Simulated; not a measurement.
The cell is GeClBr (Janus 2H monolayer); cell and atoms were relaxed with r2SCAN. The sheet's in-plane cell has a = 3.822 Å, b = 3.822 Å (γ = 120.0°), and its outermost atoms lie 3.40 Å apart along the normal. Around Ge lie 3 Cl at 2.73 Å and 3 Br at 2.84 Å; around Cl lie 3 Ge at 2.73 Å; around Br lie 3 Ge at 2.84 Å.

```yaml
crystal:
  lattice:
    - [3.82217, 0.00000, 0.00000]
    - [-1.91109, 3.31010, 0.00000]
    - [0.00000, 0.00000, 29.67905]
  atoms:
    - { symbol: Ge, position: [0.33333, 0.66667, 0.30527] }
    - { symbol: Cl, position: [0.66667, 0.33333, 0.35950] }
    - { symbol: Br, position: [0.66667, 0.33333, 0.24497] }
```
Two periodic directions, a and b.

5 runs of a PAW code on this cell differ in the functional (and in the settings that go with it). Levels are in eV from each run's valence top; v1 is the last filled band, c1 the first empty one.

Run A, mean stress -1.7 N/m (compression positive):
```tsv
point	v4	v3	v2	v1	c1	c2
Γ	-1.53	-0.63	-0.59	-0.59	3.09	3.91
M	-2.27	-1.17	-1.04	-0.76	2.66	4.05
K	-3.10	-2.22	-0.91	-0.28	2.66	4.68
```

Run B, mean stress +0.6 N/m (compression positive):
```tsv
point	v4	v3	v2	v1	c1	c2
Γ	-1.57	-0.63	-0.63	-0.60	3.24	3.98
M	-2.29	-1.21	-1.07	-0.73	2.77	4.15
K	-3.09	-2.23	-0.95	-0.27	2.74	4.76
```

Run C, mean stress 0.0 N/m (compression positive):
```tsv
point	v4	v3	v2	v1	c1	c2
Γ	-1.73	-0.75	-0.75	-0.58	3.64	4.20
M	-2.47	-1.34	-1.20	-0.75	3.00	4.46
K	-3.26	-2.37	-1.08	-0.27	2.94	5.09
```

Run D, mean stress +3.4 N/m (compression positive):
```tsv
point	v4	v3	v2	v1	c1	c2
Γ	-2.94	-1.29	-1.29	-0.67	10.04	10.45
M	-3.77	-2.13	-2.12	-1.00	9.18	11.11
K	-4.65	-3.60	-1.95	-0.37	9.13	12.05
```

Run E, mean stress +0.2 N/m (compression positive):
```tsv
point	v4	v3	v2	v1	c1	c2
Γ	-1.89	-0.80	-0.80	-0.61	4.14	4.91
M	-2.65	-1.44	-1.32	-0.79	3.55	5.07
K	-3.48	-2.56	-1.19	-0.29	3.52	5.77
```

**Question.** Match the runs to LDA, PBE, r2SCAN, HSE06, Hartree-Fock.

**Answer.** A is LDA, B is PBE, C is r2SCAN, D is Hartree-Fock, E is HSE06. In order of the gap: LDA 2.66, PBE 2.74, r2SCAN 2.94, HSE06 3.52, Hartree-Fock 9.13 eV.

Values at 0 K without nuclear motion; spin polarisation is off, and the phase may be a hypothetical one.

Spin-orbit coupling is left out.

The program warns that its thresholds are loose for a hybrid's stress.

The meshes of the hybrids are coarse, so their gaps aren't converged to the digits shown.

Timing: 7 timed runs behind this (inputs of 3 atoms) needed 9.4 s to 7.4 min of wall time each (median 66 s), on 4 threads (processor not recorded). For example: LDA single point, 9.4 s; PBE band structure, 12 s; r2SCAN single point, 25 s; PBE relaxation, 66 s; r2SCAN relaxation, 87 s; HSE06 single point, 4.2 min. Launch command: `dft run input.yaml --threads 4 --pin off --max-ram 5529MiB --backend cpu --events-out ev --progress --plain --runs-dir out`. The times give a sense of scale, and aren't a controlled comparison. The program was a development build.
